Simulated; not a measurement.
Method: DFT PBE, scalar-relativistic, plane waves, PAW. All cells share a 420 eV cutoff and Γ-centred k meshes spaced at most about 0.3 Å⁻¹ (about 0.25 or finer for metals, 2π included). No spin polarisation.

Temperature and zero-point effects are left out.

Two relaxed structures of Sn2H:

1.

```yaml
crystal:
  lattice:
    - [3.61941, 0.00000, 0.00000]
    - [-1.80970, 3.13450, 0.00000]
    - [0.00000, 0.00000, 10.75618]
  atoms:
    - { symbol: Sn, position: [0.00000, 0.00000, 0.50000] }
    - { symbol: Sn, position: [0.00000, 0.00000, 0.00000] }
    - { symbol: Sn, position: [0.66667, 0.33333, 0.25000] }
    - { symbol: Sn, position: [0.33333, 0.66667, 0.75000] }
    - { symbol: H, position: [0.66667, 0.33333, 0.75000] }
    - { symbol: H, position: [0.33333, 0.66667, 0.25000] }
```

2.

```yaml
crystal:
  lattice:
    - [3.36251, 0.00000, 0.00000]
    - [-1.68126, 2.91202, 0.00000]
    - [0.00000, 0.00000, 12.12776]
  atoms:
    - { symbol: Sn, position: [0.33333, 0.66667, 0.88131] }
    - { symbol: Sn, position: [0.66667, 0.33333, 0.11869] }
    - { symbol: Sn, position: [0.66667, 0.33333, 0.38131] }
    - { symbol: Sn, position: [0.33333, 0.66667, 0.61869] }
    - { symbol: H, position: [0.33333, 0.66667, 0.25000] }
    - { symbol: H, position: [0.66667, 0.33333, 0.75000] }
```

Question: Which form is favoured at zero pressure, and by what margin per atom?

Answer: Cell 1 is lower, by 48 meV/atom. Cell 1 has space group P6_3/mmc (No. 194), 20.3 Å³/atom and no gap on its mesh; cell 2 has the anti-2H molybdenite type, space group P6_3/mmc (No. 194), 19.8 Å³/atom and no gap. Counting H atoms around Sn (those within 1.25 times the shortest such distance or 1.15 times the sum of covalent radii; the shortest distance is added where it is long for a bond; a slash parts the counts of unlike sites), cell 1 has Sn 3/6 from 3.4 Å and cell 2 has Sn 3 from 2.5 Å. Even the lower one lies +0.34 eV/atom against the reference forms of the elements (uncorrected), so neither is stable at this level. In cell 1, around Sn on a site of symmetry -3m lie 6 H at 3.41 Å, 6 Sn at 3.41 Å and 6 Sn at 3.62 Å; around Sn on a site of symmetry -6m2 lie 3 H at 2.09 Å and 6 Sn at 3.41 Å; around H lie 3 Sn at 2.09 Å and 6 Sn at 3.41 Å. In cell 2, Sn has 3 H at 2.51 Å; H is surrounded by 6 Sn at 2.51 Å. Both come from invented guesses. The lowest form computed isn't among them: it has space group P1 (No. 1), 23.5 Å³/atom and lies 104 meV/atom below the best shown.

With hydrogen, zero-point motion can shift such differences by 10 meV/atom or more. Cells relaxed within their symmetry can be saddle points. Some candidate types were left out of the draw beforehand, so a known form may be missing.
